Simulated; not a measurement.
# Ga2B3As5: balancing the decomposition

All numbers below come from DFT PBE, scalar-relativistic, plane waves, PAW. Settings: cutoff 420 eV, Γ-centred meshes spaced at most about 0.3 Å⁻¹ (2π included), Gaussian smearing. No spin polarisation.

Formation energies are uncorrected and refer to the elements' standard structures at the same level.

Temperature and zero-point effects are left out. The reference form of As is held partly by dispersion forces, which this level lacks.

A trial structure of Ga2B3As5 (reached from: Ga and B ordered on zinc blende sites; relaxed: space group I-4m2 (No. 119), a = 3.623 Å, c = 26.562 Å) has a formation energy of 0.021 eV/atom. At its composition the lowest mixture among the elements and 4 reference phases computed alike (others may be missing) consists of these:

```json
{"phase": "As (solid)", "source": "element", "ΔE_f (eV/atom)": "-0.001"}
{"phase": "B6As (R-3m)", "source": "Materials Project", "ΔE_f (eV/atom)": "-0.174"}
{"phase": "GaAs (F-43m)", "source": "COD", "ΔE_f (eV/atom)": "-0.352"}
```

The lowest database cell of As (-0.001) lies slightly below the reference, hence the non-zero entry.

Problem. Write the balanced decomposition and find its energy per atom, per formula unit and per mole of formula units.

Solution. Balancing Ga, B and As gives 2 Ga2B3As5 → 5 As + B6As + 4 GaAs. The left side holds 20 atoms, and the products take 5/20 (As), 7/20 (B6As) and 8/20 (GaAs) of them. The mixture therefore lies at 5/20 × (-0.001) + 7/20 × (-0.174) + 8/20 × (-0.352) = -0.202 eV/atom. The reaction energy is -0.202 − (0.021) = -0.223 eV/atom. Times 10 atoms that is -2.230 eV per Ga2B3As5, and times 96.485 it is -215 kJ per mole of Ga2B3As5. Decomposition is downhill, so the trial structure is unstable against this mixture.
